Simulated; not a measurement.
# 17O fingerprints of the forms of ZrO2

Level of theory: DFT, r2SCAN, plane waves and PAW, scalar-relativistic, 500 eV cutoff. Q(17O) = -25.58 mb, I = 5/2. The cells come from the COD and the Materials Project (computed, not necessarily observed phases), with the atoms relaxed (PBE, cell held). Spin–orbit coupling is left out.

Problem. Rank the structures by their largest 17O |C_Q|, smallest first.
A.
ZrO2
Space group Fm-3m (No. 225); a = 5.0900 Å.

| site | Wyckoff | site symmetry | x | y | z |
| --- | --- | --- | --- | --- | --- |
| Zr | 4a | m-3m | 0.0000 | 0.0000 | 0.0000 |
| O | 8c | -43m | 0.2500 | 0.2500 | 0.2500 |
B.
ZrO2
```cif
data_ZrO2
_symmetry_space_group_name_H-M 'P2_1/c'
_symmetry_Int_Tables_number 14
_cell_length_a 5.1540
_cell_length_b 5.2281
_cell_length_c 5.3297
_cell_angle_alpha 90.000
_cell_angle_beta 99.437
_cell_angle_gamma 90.000
loop_
_atom_site_label
_atom_site_type_symbol
_atom_site_symmetry_multiplicity
_atom_site_Wyckoff_symbol
_atom_site_fract_x
_atom_site_fract_y
_atom_site_fract_z
Zr Zr 4 e 0.7234 0.9573 0.7904
O5 O 4 e 0.0690 0.1661 0.8433
O7 O 4 e 0.5514 0.2575 0.0215
```
C.
ZrO2
Space group Pca2_1 (No. 29); a = 5.2600, b = 5.0680, c = 5.0770 Å.

```csv
site,Wyckoff,site symmetry,x,y,z
Zr,4a,1,0.9690,0.7329,0.7535
O5,4a,1,0.6315,0.9287,0.8894
O9,4a,1,0.7672,0.4610,0.0011
```

Solution. A (0 MHz), B (0.707 MHz), C (1.62 MHz).

Run times: 3 timed runs behind this (inputs of 3 to 12 atoms) took 4.2 to 67 s of wall time each, on 1 to 4 threads of various AMD EPYC, Arm Neoverse and Intel Xeon processors. Launch command of the longest: `dft run input.yaml --threads 1 --pin off --max-ram 3072MiB --backend cpu --events-out ev --progress --plain --runs-dir out`. The hosts were shared, so the times are rough. The program was a development build.
